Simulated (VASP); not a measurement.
# B₂₄N₂₅: excited state by fixed occupations

B₂₄N₂₅, defect, 49 atoms in the cell. PBE, excited states by fixed occupations; PAW potentials B, N (PBE set).

Electron moved: highest filled to lowest empty level of the spin whose levels lie closer, shared evenly among levels of one energy; Spin moment (muB): 2.

## Input

INCAR.step1:
```
  PREC = Normal
  ENCUT = 400
  EDIFF = 1E-6
  NELM = 200
  ALGO = Normal
  ISMEAR = 0
  SIGMA = 0.01
  LREAL = Auto
  LASPH = T
  LMAXMIX = 4
  LORBIT = 11
  LWAVE = T
  LCHARG = F
  GGA = PE
  ISYM = 0
  ISPIN = 2
  MAGMOM = 0.0408 0.0408 0.0408 0.0408 0.0408 0.0408 0.0408 0.0408 0.0408 0.0408 0.0408 0.0408 0.0408 0.0408 0.0408 0.0408 0.0408 0.0408 0.0408 0.0408 0.0408 0.0408 0.0408 0.0408 0.0408 0.0408 0.0408 0.0408 0.0408 0.0408 0.0408 0.0408 0.0408 0.0408 0.0408 0.0408 0.0408 0.0408 0.0408 0.0408 0.0408 0.0408 0.0408 0.0408 0.0408 0.0408 0.0408 0.0408 0.0408
  NBANDS = 122
  NELECT = 198.0
  IBRION = 2
  NSW = 80
  EDIFFG = -0.01
  NUPDOWN = 2
```

INCAR.step2, as INCAR.step1 but for:
```
- EDIFF = 1E-6
- ALGO = Normal
- ISMEAR = 0
- NBANDS = 122
- IBRION = 2
- NSW = 80
- EDIFFG = -0.01
- NUPDOWN = 2
+ EDIFF = 1E-5
+ ALGO = All
+ ISMEAR = -2
+ NBANDS = 124
+ ISTART = 1
+ LDIAG = F
+ FERWE = 100*1 24*0
+ FERDO = 97*1 1*0 2*0.5 24*0
```

INCAR.step3, as INCAR.step2 but for:
```
+ IBRION = 2
+ NSW = 40
+ EDIFFG = -0.03
+ POTIM = 0.2
```

INCAR.step4, as INCAR.step3 but for:
```
- EDIFF = 1E-5
- ALGO = All
- ISMEAR = -2
- LWAVE = T
- NBANDS = 124
- ISTART = 1
- LDIAG = F
- IBRION = 2
- NSW = 40
- EDIFFG = -0.03
- POTIM = 0.2
- FERWE = 100*1 24*0
- FERDO = 97*1 1*0 2*0.5 24*0
+ EDIFF = 1E-6
+ ALGO = Normal
+ ISMEAR = 0
+ LWAVE = F
+ NBANDS = 122
+ NUPDOWN = 2
```

KPOINTS:
```
k-points
0
Gamma
  1 1 1
```

POSCAR.step1:
```
B24N25
1.0
   12.5600000000      0.0000000000      0.0000000000
   -6.2800000000     10.8775000000      0.0000000000
    0.0000000000      0.0000000000     13.0000000000
B N
24 25
Direct
    0.0685280600      0.3339310000      0.5009122500
    0.0662197100      0.5332624100      0.5002175100
    0.0653507300      0.7324232500      0.5000747500
    0.0659227700      0.9323555700      0.5002973300
    0.2669265300      0.1342722900      0.4999960100
    0.2664862600      0.3334507100      0.4998677100
    0.2659500200      0.5329638000      0.5005764800
    0.2677726400      0.7345158000      0.4986977000
    0.2661631300      0.9329522000      0.5001321300
    0.4660707800      0.1328615500      0.5006022900
    0.4662723200      0.3322610600      0.5010265400
    0.4671964300      0.5328056800      0.5006394500
    0.4665987900      0.7343682200      0.4998324400
    0.4658559600      0.9329903300      0.4994109000
    0.6669001300      0.1334943100      0.5000275400
    0.6645406300      0.3299676000      0.5000714100
    0.6652691700      0.5335578200      0.5008698400
    0.6667057200      0.7329753100      0.4998616300
    0.6663082600      0.9328284000      0.4995509300
    0.8664772400      0.1344256500      0.4999880400
    0.8673130900      0.3331034500      0.5000555100
    0.8667437600      0.5337588300      0.5006358700
    0.8665477800      0.7327138700      0.4994000400
    0.8678589400      0.9330758900      0.4997760800
    0.1349997900      0.0676667700      0.5004106400
    0.1340970200      0.2688300300      0.5003022900
    0.1336901800      0.4665093600      0.4989120700
    0.1324577000      0.6670408100      0.5003014100
    0.1326036700      0.8655895000      0.4988910300
    0.3324029800      0.0653280100      0.5006914700
    0.3355514700      0.2692674800      0.5006756300
    0.3324606500      0.4658653200      0.4973448200
    0.3327783500      0.6665039700      0.5007444700
    0.3340907200      0.8672075500      0.5001643300
    0.5345249500      0.0679974900      0.4991808600
    0.5323309800      0.2653901500      0.5012451200
    0.5347116700      0.4673582600      0.4990780400
    0.5333631700      0.6664509600      0.5000621700
    0.5334225600      0.8671446700      0.4996962800
    0.7341246800      0.0668885900      0.4997745600
    0.7330417600      0.2662616200      0.5006260600
    0.7332527500      0.4669377700      0.4996981500
    0.7325674300      0.6674996700      0.4991860600
    0.7340672000      0.8670529300      0.4987261300
    0.9323448800      0.0661940400      0.4993686800
    0.9327323900      0.2673470600      0.4998157700
    0.9334425200      0.4662708900      0.5002348700
    0.9327230900      0.6666422900      0.5004475700
    0.9331591000      0.8662464300      0.4991641000
```

Commands (each step's output is kept before the next begins):
```
cat potpaw_PBE.64/B/POTCAR potpaw_PBE.64/N/POTCAR > POTCAR
cp INCAR.step1 INCAR
cp POSCAR.step1 POSCAR
mpirun -np 4 vasp_gam > vasp.out
cp CONTCAR POSCAR
cp INCAR.step2 INCAR
mpirun -np 4 vasp_gam > vasp.out
cp INCAR.step3 INCAR
mpirun -np 4 vasp_gam > vasp.out
cp CONTCAR POSCAR
rm WAVECAR CHG
cp INCAR.step4 INCAR
mpirun -np 4 vasp_gam > vasp.out
```

## Result

- Vertical excitation (eV): 1.83
- Zero-phonon line (eV): 1.76
- Vertical emission (eV): 1.68

Limits: The levels moved can belong to the host crystal rather than to the defect; other total spins weren't compared; the defect repeats every 12.6 Å, so neighbours still act on it; the cell is charged against a uniform background.

VASP 6.6.1 took 958 s on 4 cores (Intel Xeon 6975P-C (Granite Rapids)), a shared host.
